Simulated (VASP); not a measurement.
## Cr3B4: relaxation of cell and atoms with PBE

The system is Cr3B4.

```xyz
7
Lattice="-2.5636 2.5636 2.5636 2.5636 -2.5636 2.5636 2.5636 2.5636 -2.5636" Properties=species:S:1:pos:R:3 pbc="T T T"
Cr    2.5636    0.0000    0.0000
Cr    0.0000    2.5636    0.0000
Cr    0.0000    0.0000    2.5636
B     1.2818    1.2818    1.2818
B     1.2818    1.2818   -1.2818
B     1.2818   -1.2818    1.2818
B    -1.2818    1.2818    1.2818
```

The cell was built by a generator and needn't be a form met in nature.

```
Program                : VASP 6.6.1
Task                   : relaxation of cell and atoms
Functional             : PBE
Potentials or basis    : VASP PAW PBE potentials, release 64 (Cr_pv, B)
Cutoff                 : 520 eV
k mesh                 : 5 × 5 × 5
Occupations            : gaussian, width 0.15 eV
Spin                   : collinear spin, ferromagnetic start
Starting moments       : [3.0, 3.0, 3.0, 0.0, 0.0, 0.0, 0.0] μB
Further INCAR settings : PREC = Normal; ALGO = Fast; EDIFF = 0.0001; IBRION = 2; EDIFFG = -0.08; NSW = 24; ISIF = 3
```

- Relaxed volume: 9.10 Å³/atom
- Relaxed cell: a = 4.358 Å, b = 4.358 Å, c = 4.358 Å, α = 109.47°, β = 109.47°, γ = 109.47°
- Space group after relaxing (to 0.05 Å): Im-3m (No. 229)
- Energy gained by relaxing: 17.0 meV/atom
- Ionic steps: 3
- Pressure after relaxing: 0.3 GPa
- Band gap on the k mesh: none (metal or under the smearing width)
- Net moment: 2.97 μB per cell
- Site moments: Cr +0.98; B -0.02 μB
- Valence electrons inside the program's atomic spheres: Cr 11.28; B 1.75

Step by step:
```tsv
step	energy change (eV)	largest force (eV/Å)	pressure (GPa)	volume (Å³)
1	0.0000	0.0000	-9.34	67.39
2	-0.0856	0.0000	5.83	62.06
3	-0.1188	0.0000	0.25	63.73
```

Final structure:
```yaml
crystal:
  lattice:
    - [-2.51628, 2.51628, 2.51628]
    - [2.51628, -2.51628, 2.51628]
    - [2.51628, 2.51628, -2.51628]
  atoms:
    - { symbol: Cr, position: [0.00000, 0.50000, 0.50000] }
    - { symbol: Cr, position: [0.50000, 0.00000, 0.50000] }
    - { symbol: Cr, position: [0.50000, 0.50000, 0.00000] }
    - { symbol: B, position: [0.50000, 0.50000, 0.50000] }
    - { symbol: B, position: [0.00000, 0.00000, 0.50000] }
    - { symbol: B, position: [0.00000, 0.50000, 0.00000] }
    - { symbol: B, position: [0.50000, 0.00000, 0.00000] }
```

Levels at points of the mesh, in eV from the Fermi level:
Spin up:
| k point | band 24 | band 25 | band 26 | band 27 | band 28 | band 29 |
| --- | --- | --- | --- | --- | --- | --- |
| (0.00, 0.00, 0.00) | -0.30 | -0.30 | -0.02 | -0.02 | 0.49 | 0.49 |
Spin down:
| k point | band 19 | band 20 | band 21 | band 22 | band 23 | band 24 | band 25 | band 26 |
| --- | --- | --- | --- | --- | --- | --- | --- | --- |
| (0.00, 0.00, 0.00) | -2.65 | -2.56 | -2.56 | -1.48 | 0.52 | 0.52 | 0.52 | 1.10 |

Run time: 32 s on 4 MPI ranks on Intel(R) Xeon(R) Platinum 8259CL CPU @ 2.50GHz (Skylake/Cascade Lake), on a shared host, peak memory 0.18 GiB a rank.
